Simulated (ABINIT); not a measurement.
**TaS2: single point with PBE**

Crystal: TaS2.

```
CELL_PARAMETERS angstrom
0.00000 3.02369 3.02369
3.02369 0.00000 3.02369
3.02369 3.02369 0.00000
ATOMIC_POSITIONS crystal
Ta 0.02040 0.99162 0.99211
S 0.25538 0.24880 0.24008
S 0.74570 0.75036 0.74537
```

The cell was built by a generator and needn't be a form met in nature.

The cell isn't the ideal one: atoms moved at random, drawn with an rms of 0.05 Å.

| Item | Value |
| --- | --- |
| Program | ABINIT 10.8.3 (patched build) |
| Task | single point |
| Functional | PBE |
| Potentials or basis | JTH PAW PBE v2.0 |
| Cutoff | 544 eV |
| k mesh | 8 × 8 × 8 |
| Occupations | fermi-dirac, width 0.05 eV |
| Spin | no spin polarisation |
| Fine-grid cutoff | 1088.46 eV |

* Pressure: -0.8 GPa
* Largest force: 0.357 eV/Å
* Band gap on the k mesh: none (metal or under the smearing width)
* Valence electrons inside the program's atomic spheres: Ta 10.37; S 3.61

Forces in eV/Å, atoms in the order of the input:
```
Ta   0.144 -0.255 -0.175
S    0.054  0.055 -0.045
S   -0.198  0.200  0.220
```

Stress tensor (GPa, compression positive):
```
-0.79 -0.72 -0.41
-0.72 -0.80  0.72
-0.41  0.72 -0.77
```

Levels at points of the mesh, in eV from the Fermi level:
| k point | band 9 | band 10 | band 11 | band 12 | band 13 | band 14 | band 15 | band 16 |
| --- | --- | --- | --- | --- | --- | --- | --- | --- |
| (0.00, 0.00, 0.00) | -6.07 | -1.26 | -1.16 | -1.09 | -0.57 | -0.46 | 4.33 | 4.38 |
| (0.50, 0.00, 0.00) | -4.63 | -3.38 | -3.37 | -3.34 | -0.07 | -0.07 | 2.02 | 4.44 |
| (0.00, 0.50, 0.00) | -4.49 | -3.46 | -3.36 | -3.23 | -0.06 | -0.03 | 2.00 | 4.46 |
| (0.50, 0.50, 0.00) | -5.26 | -2.63 | -2.50 | -0.98 | 0.24 | 0.60 | 2.20 | 3.32 |
| (0.00, 0.00, 0.50) | -4.45 | -3.47 | -3.33 | -3.22 | -0.05 | -0.02 | 1.99 | 4.48 |
| (0.50, 0.00, 0.50) | -5.26 | -2.60 | -2.52 | -0.98 | 0.22 | 0.59 | 2.23 | 3.38 |
| (0.00, 0.50, 0.50) | -5.26 | -2.63 | -2.51 | -0.98 | 0.25 | 0.60 | 2.19 | 3.33 |
| (0.50, 0.50, 0.50) | -4.48 | -3.46 | -3.35 | -3.22 | -0.06 | -0.03 | 1.99 | 4.47 |

It took 5.9 min on 1 thread of Arm Neoverse V1, on a shared host, peak memory 0.34 GiB.

Spin-orbit coupling is left out, which matters for the levels of Ta.
